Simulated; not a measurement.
The numbers below are computed, except where a source is named.
# RbDyO₂: how the model chosen sets U in constrained RPA

```cif
data_structure
_symmetry_space_group_name_H-M 'R-3m:H'
_symmetry_Int_Tables_number 166
_cell_length_a 3.4780
_cell_length_b 3.4780
_cell_length_c 19.4227
_cell_angle_alpha 90.000
_cell_angle_beta 90.000
_cell_angle_gamma 120.000
_cell_volume 203.47
loop_
_atom_site_label
_atom_site_type_symbol
_atom_site_symmetry_multiplicity
_atom_site_Wyckoff_symbol
_atom_site_fract_x
_atom_site_fract_y
_atom_site_fract_z
_atom_site_occupancy
Rb1 Rb 3 b 0.66667 0.33333 0.83333 1
Dy1 Dy 3 a 0.00000 0.00000 0.00000 1
O1 O 6 c 0.33333 0.66667 0.94029 1
```

Static constrained RPA on plane waves and PAW, scalar-relativistic, on a state without spin or U. Transitions among the bands of the window are left out of the screening, since a model of those bands treats them itself; v1 is the nominal top filled band and c1 the next. U, U′ and J are Kanamori averages: repulsion in one orbital, between two orbitals, and their exchange. ± is the run's own bound on what its cutoffs leave out. F0 and J̄ are the shell's Slater averages, which DFT+U uses. Model «f» holds the Dy 4f shell alone, «f and p» the ligands' p shells too.

Q: What interactions result on the Dy 4f shell?

A: 
```json
{"functional": "PBE", "cutoff (eV)": "420", "model": "f", "window": "v5 to c2", "screening to": "120 eV", "empty bands": "161", "k and q mesh": "4×4×4", "U (eV)": "6.61 ± 0.18", "U′ (eV)": "5.22", "J (eV)": "0.66", "F0 (eV)": "5.42", "J̄ (eV)": "0.86", "bare U (eV)": "30.51", "bare J (eV)": "0.83"}
{"functional": "PBE", "cutoff (eV)": "420", "model": "f and p", "window": "v11 to c2", "screening to": "120 eV", "empty bands": "161", "k and q mesh": "4×4×4", "U (eV)": "10.63 ± 0.15", "U′ (eV)": "9.10", "J (eV)": "0.72", "F0 (eV)": "–", "J̄ (eV)": "–", "bare U (eV)": "32.04", "bare J (eV)": "0.87"}
{"functional": "PBEsol", "cutoff (eV)": "420", "model": "f", "window": "v5 to c2", "screening to": "120 eV", "empty bands": "161", "k and q mesh": "4×4×4", "U (eV)": "6.62 ± 0.20", "U′ (eV)": "5.22", "J (eV)": "0.66", "F0 (eV)": "5.42", "J̄ (eV)": "0.86", "bare U (eV)": "30.48", "bare J (eV)": "0.82"}
{"functional": "PBEsol", "cutoff (eV)": "420", "model": "f and p", "window": "v11 to c2", "screening to": "120 eV", "empty bands": "161", "k and q mesh": "4×4×4", "U (eV)": "10.36 ± 0.15", "U′ (eV)": "8.83", "J (eV)": "0.72", "F0 (eV)": "–", "J̄ (eV)": "–", "bare U (eV)": "32.03", "bare J (eV)": "0.87"}
```

Screening cuts U from 30.5 to 6.6 eV, but J only from 0.83 to 0.66 eV (PBE, f model): exchange comes from the aspherical part of the shell's charge, which the surroundings hardly screen. With PBE the f and p model gives 4.0 eV more than the f model: transitions between the ligands' p bands and the f bands then belong to the model and no longer screen, and the orbitals come out more compact, with a bare U 1.5 eV higher. A U from one model can't be used in the other. Going from PBE to PBEsol changes U by +0.01 eV in the f model and -0.27 eV in the f and p model.

Caveats: coarse k-point mesh; it rests on a state without spin or U, which isn't the ground state of the open shell; the cell was built on a prototype listed for this compound, which may not be its ambient form.

Wall-clock times with 4 atoms in the input: PBEsol single point (2 runs), 1.8 to 2 min each; PBE single point (2 runs), 1.8 to 2.1 min each. They ran on 4 threads of AMD EPYC 9R45 (Zen 5). Launch command: `dft run input.yaml --threads 4 --pin off --max-ram 6144MiB --backend cpu --events-out ev --progress --plain --runs-dir out`. This isn't a like-for-like benchmark. The hosts were shared with other jobs. The program was a development build.
